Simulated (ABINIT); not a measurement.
The system is VAs.

```
CELL_PARAMETERS angstrom
3.06811 0.00000 0.00000
0.00000 3.06811 0.00000
0.00000 0.00000 3.06811
ATOMIC_POSITIONS crystal
V 0.00000 0.00000 0.00000
As 0.50000 0.50000 0.50000
```

The cell was built by a generator and needn't be a form met in nature.

```yaml
Program: ABINIT 10.8.3 (patched build)
Task: single point
Functional: PBE
Potentials_or_basis: JTH PAW PBE v2.0
Cutoff: 408 eV
k_mesh: 9 × 9 × 9
Occupations: fermi-dirac, width 0.05 eV
Spin: collinear spin, ferromagnetic start
Starting_moments: "[2.0, 0.0] μB"
```

On this cell: pressure 0.3 GPa; largest force zero by symmetry; net moment 0.00 μB per cell; band gap on the k mesh none (metal or under the smearing width).

The same run follows on a disturbed copy (atoms moved at random, drawn with an rms of 0.05 Å):

```
CELL_PARAMETERS angstrom
3.06811 0.00000 0.00000
0.00000 3.06811 0.00000
0.00000 0.00000 3.06811
ATOMIC_POSITIONS crystal
V 0.00941 0.99726 0.99805
As 0.50570 0.49801 0.50883
```

What changes?

The energy (extrapolated to zero smearing) moves by +1.0 meV/atom; pressure 0.4 GPa; largest force 0.123 eV/Å; net moment 0.00 μB per cell; band gap on the k mesh none (metal or under the smearing width).

Forces in eV/Å, atoms in the order of the input:
```
V   -0.043  0.009  0.115
As   0.043 -0.009 -0.115
```

Stress tensor (GPa, compression positive):
```
 0.42  0.00 -0.08
 0.00  0.42  0.02
-0.08  0.02  0.36
```

Cost: of two timed runs behind this (PBE single point; inputs of 2 atoms), the shorter took 35 s of wall time and the longer 4.9 min, on one thread of Arm Neoverse V2. Launch command: `abinit run.abi > log 2>&1`. The hosts were shared with other jobs.
